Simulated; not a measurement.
Computed with an electronic-structure code, DFT PBE, scalar-relativistic, plane waves, PAW. Settings: cutoff 420 eV, Γ-centred meshes spaced at most about 0.3 Å⁻¹, and about 0.25 Å⁻¹ or finer for metals (2π included), Gaussian smearing. No spin polarisation.

All energies are static (0 K, no zero-point motion).

Compare these two cells of Ba2C, each relaxed at this level.

1. Space group I4_1/amd (No. 141), tetragonal, a = 3.591 Å, c = 31.445 Å. Ba has 4 C at 2.99 Å, 1 Ba at 3.14 Å and 4 Ba at 3.59 Å; C has 8 Ba at 2.99 Å and 4 C at 3.59 Å.

2. Space group P-3m1 (No. 164), trigonal, a = 4.174 Å, c = 7.553 Å. Ba has 3 C at 2.84 Å, 3 Ba at 3.85 Å and 6 Ba at 4.17 Å; C is surrounded by 6 Ba at 2.84 Å.

Question: Which is lower in energy, and by how much?

Answer: Cell 2 is lower, by 186 meV/atom. Cell 1 has space group I4_1/amd (No. 141), 33.8 Å³/atom and no gap on its mesh; cell 2 has the anti-cadmium iodide type, space group P-3m1 (No. 164), 38.0 Å³/atom and no gap. Counting C atoms around Ba (those within 1.25 times the shortest such distance or 1.15 times the sum of covalent radii), cell 1 has Ba 4 and cell 2 has Ba 3. The lower one is the more open, so pressure narrows the difference. Even the lower one lies +0.56 eV/atom against the reference forms of the elements (uncorrected), so neither is stable at this level. Both come from invented guesses.

Cells relaxed within their symmetry can be saddle points.
